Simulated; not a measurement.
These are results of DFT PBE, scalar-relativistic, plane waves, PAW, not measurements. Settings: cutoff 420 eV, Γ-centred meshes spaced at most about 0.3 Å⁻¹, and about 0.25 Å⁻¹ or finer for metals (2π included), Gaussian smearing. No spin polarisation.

Temperature and zero-point effects are left out.

**Question.** Order these relaxed structures of Sc3PN2 by energy, lowest first, with the energy over the lowest of them.
A.

```xyz
6
Lattice="5.8700 0.0000 0.0000 -2.9350 5.0835 0.0000 0.0000 0.0000 2.9158" Properties=species:S:1:pos:R:3 pbc="T T T"
Sc    1.4675    2.5418    1.4579
Sc    2.9350    0.0000    1.4579
Sc   -1.4675    2.5418    1.4579
P     0.0000    0.0000    0.0000
N     2.9350    1.6945    0.0000
N     0.0000    3.3890    0.0000
```

B.

```xyz
6
Lattice="2.4272 -5.3543 0.0000 2.4272 5.3543 0.0000 0.0000 0.0000 3.6642" Properties=species:S:1:pos:R:3 pbc="T T T"
Sc    2.4272    0.0000    0.0000
Sc    2.4272    3.5930    1.8321
Sc    2.4272   -3.5930    1.8321
P     0.0000    0.0000    0.0000
N     2.4272    1.5795    1.8321
N     2.4272   -1.5795    1.8321
```

**Answer.** B (0 meV/atom), A (178 meV/atom). Forms: B Cmmm; A P6/mmm. Counting N or P atoms around Sc (for each partner element, those within 1.25 times its shortest distance or 1.15 times the sum of covalent radii, where it is the nearest in units of that sum or under 1.3; a plus sign parts groups by distance over the sum of covalent radii; a slash parts the counts of unlike sites): B has Sc 5/2+4; A has Sc 4+4. Both come from invented guesses.

Cells relaxed within their symmetry can be saddle points. Some types were kept out of the candidates beforehand, so the set may lack a known form.
